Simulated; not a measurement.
Theory: DFT PBE, scalar-relativistic, plane waves, PAW. All cells share a 420 eV cutoff and Γ-centred k meshes spaced about 0.3 Å⁻¹ or finer (0.25 for metals, 2π included). No spin polarisation.

These are static total energies at zero pressure.

Two relaxed structures of SbAu3S3:

A. Space group Amm2 (No. 38), orthorhombic, a = 5.438 Å, b = 7.218 Å, c = 8.273 Å. Around Sb lie 4 Au at 2.76 Å and 2 S at 2.79 Å; around S on a site of symmetry m lie 1 S at 2.05 Å and 2 Au at 2.74 Å; around S on a site of symmetry mm2 lie 2 S at 2.05 Å and 2 Sb at 2.79 Å; around Au on a site of symmetry mm2 lie 4 Au at 2.75–2.77 Å; around Au on a site of symmetry m lie 2 S at 2.74 Å, 2 Au at 2.75–2.77 Å and 2 Sb at 2.76 Å.

B. Space group P6/mmm (No. 191), hexagonal, a = 5.773 Å, c = 5.078 Å. Sb has 6 Au at 2.89 Å; S has 2 Au at 2.54 Å and 4 S at 2.89 Å; around Au lie 2 S at 2.54 Å, 2 Sb at 2.89 Å and 4 Au at 2.89 Å.

Question: Which form is favoured at zero pressure, and by what margin per atom?

Answer: A is lower, by 227 meV/atom. A has space group Amm2 (No. 38), 23.2 Å³/atom and no gap on its mesh; B has space group P6/mmm (No. 191), 20.9 Å³/atom and no gap. Counting S or Sb atoms around Au (for each partner element, those within 1.25 times its shortest distance or 1.15 times the sum of covalent radii, where it is the nearest in units of that sum or under 1.3; a plus sign parts groups by distance over the sum of covalent radii; the shortest distance is added where it exceeds 1.18 times the sum of covalent radii; a slash parts the counts of unlike sites), A has Au 2+2/3+1 from 3.6 Å and B has Au 4. A holds S–S units of three or more atoms (shortest 2.05 Å); in B the shortest S–S distance is 2.89 Å. The lower one is the more open, so pressure narrows the difference. Even the lower one lies +0.18 eV/atom against the reference forms of the elements (uncorrected), so neither is stable at this level. Both come from trial cells of a structure search, whose lowest cell (P4mm, 20.8 Å³/atom) lies 13 meV/atom below the lower of the two.

These runs have no spin–orbit coupling, which can matter for Au and Sb. Trial moments fell under 0.15 μB along the way in Amm2 and P6/mmm; another start might hold them. With atoms moved at random, A (by 15 meV/atom) fell into a lower structure. B had no clear such test and can be a saddle point. Some structure types and database cells were kept out of the candidates from the start, so a known form may be missing.

Wall-clock times with 7 atoms in the input, where recorded: PBE single point (4 runs), 33 to 71 s each; PBE cell relaxation (3 runs), 76 s to 7.6 min each. They ran on one thread of Arm Neoverse V1. Launch command: `dft run input.yaml --threads 1 --pin off --max-ram 2560MiB --backend cpu --events-out ev --progress --plain --runs-dir out`. This isn't a like-for-like benchmark. The hosts were shared, so the times are rough. The program was a development build.
